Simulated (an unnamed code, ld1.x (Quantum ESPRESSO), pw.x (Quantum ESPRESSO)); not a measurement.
# Equation-of-state test of one TM potential (carbon)

- Element: C
- Generator: ld1.x (Quantum ESPRESSO) 7.5
- Type: norm-conserving Troullier–Martins (Kleinman–Bylander form)
- Functional: LDA (PW92)
- Relativity: scalar-relativistic
- Frozen core: [He]
- Valence charge: 4
- Reference configuration: 2s2 2p2
- Partial waves: 2s (bound): rc 1.30 bohr; 2p (bound): rc 1.75 bohr; 3d channel at 0.05 Ry: rc 1.30 bohr
- Local potential: the d channel
- Core correction: none

Crystal test: bcc C in pw.x 7.5, no spin, 18³ k-points, Fermi–Dirac smearing 0.01 Ry, cutoffs 100/400 Ry. The reference is all-electron LAPW (unnamed code) with the same functional, mesh and smearing; V0 and B0 come from Birch–Murnaghan fits to the pressures at five volumes. Errors are pseudo minus all-electron; Δ is the rms difference of the E(V) curves that follow from these fits, minima aligned, over ±6 % about the mean V0. Mesh and smearing are coarse, so the numbers serve the comparison and aren't converged zero-temperature values; the lattice is a test structure that the element need not adopt.

All-electron: a0 = 2.329 Å (V0 = 6.32 Å³/atom), B0 = 221.9 GPa.

**Question.** How far does the potential miss the all-electron equation of state?

**Answer.** mean pressure error (GPa): -0.15; a0 (Å): 2.329; a0 error (%): -0.01; B0 error (%): -1.2; Δ (meV/atom): 0.1.

```
V (Å³/atom)  P all-electron (GPa)  P pseudo (GPa)
      5.884                 18.18           17.86
      6.039                 10.98           10.76
      6.194                  4.60            4.47
      6.349                 -1.05           -1.11
      6.504                 -6.05           -6.04
```

**Question.** At the middle volume, how do free energy and pressure move when the wave cutoff is lowered (ecutrho kept at four times it)?

**Answer.**

```
cutoff (Ry)  shift of F (meV/atom)  shift of P (GPa)
         45                  +44.7             -0.47
         60                  +30.8             -1.74
         80                   +4.4             -0.84
```

Input at the middle volume:

```
&control
  calculation='scf', prefix='x', pseudo_dir='./', outdir='./tmp', tstress=.true., disk_io='none'
/
&system
  ibrav=0, nat=1, ntyp=1, ecutwfc=100, ecutrho=400, nbnd=9,
  occupations='smearing', smearing='fd', degauss=0.01
/
&electrons
  conv_thr=1e-09, mixing_beta=0.4, electron_maxstep=70
/
ATOMIC_SPECIES
C 1.0 C.UPF
CELL_PARAMETERS angstrom
  -1.15692109 1.15692109 1.15692109
  1.15692109 -1.15692109 1.15692109
  1.15692109 1.15692109 -1.15692109
ATOMIC_POSITIONS crystal
C 0.0000 0.0000 0.0000
K_POINTS automatic
18 18 18 0 0 0
```

```bash
pw.x < C.scf.in > C.scf.out
```

Lines of the output:

```
Message from routine setup:
     using ibrav=0 with symmetry is DISCOURAGED, use correct ibrav instead
     lattice parameter (alat)  =       3.7867  a.u.
     unit-cell volume          =      41.7992 (a.u.)^3
     number of electrons       =         4.00
     number of Kohn-Sham states=            9
     kinetic-energy cutoff     =     100.0000  Ry
     charge density cutoff     =     400.0000  Ry
     scf convergence threshold =      1.0E-09
     Exchange-correlation= PW
     number of k points=   195  Fermi-Dirac smearing, width (Ry)=  0.0100
     iteration #  1     ecut=   100.00 Ry     beta= 0.40
     total energy              =     -11.09947507 Ry
     estimated scf accuracy    <       0.00058876 Ry
     iteration #  2     ecut=   100.00 Ry     beta= 0.40
     total energy              =     -11.09953179 Ry
     estimated scf accuracy    <       0.00021620 Ry
     iteration #  3     ecut=   100.00 Ry     beta= 0.40
     total energy              =     -11.09953285 Ry
     estimated scf accuracy    <       0.00000003 Ry
     iteration #  4     ecut=   100.00 Ry     beta= 0.40
     the Fermi energy is    12.7189 ev
!    total energy              =     -11.09953286 Ry
     estimated scf accuracy    <          5.6E-10 Ry
     smearing contrib. (-TS)   =      -0.00156251 Ry
     The total energy is F=E-TS. E is the sum of the following terms:
     one-electron contribution =       5.20688801 Ry
     hartree contribution      =       0.29456447 Ry
     xc contribution           =      -3.28270193 Ry
     ewald contribution        =     -13.31672090 Ry
     convergence has been achieved in   4 iterations
          total   stress  (Ry/bohr**3)                   (kbar)     P=       44.70
     Message from routine punch:
     Nothing written, as per user request (disk_io='none')
```

The run at the middle volume (195 k-points, 4 iterations) took about 8.5 s on one core of a shared host (Neoverse-V1, 32 threads, 247 GiB, load 16).
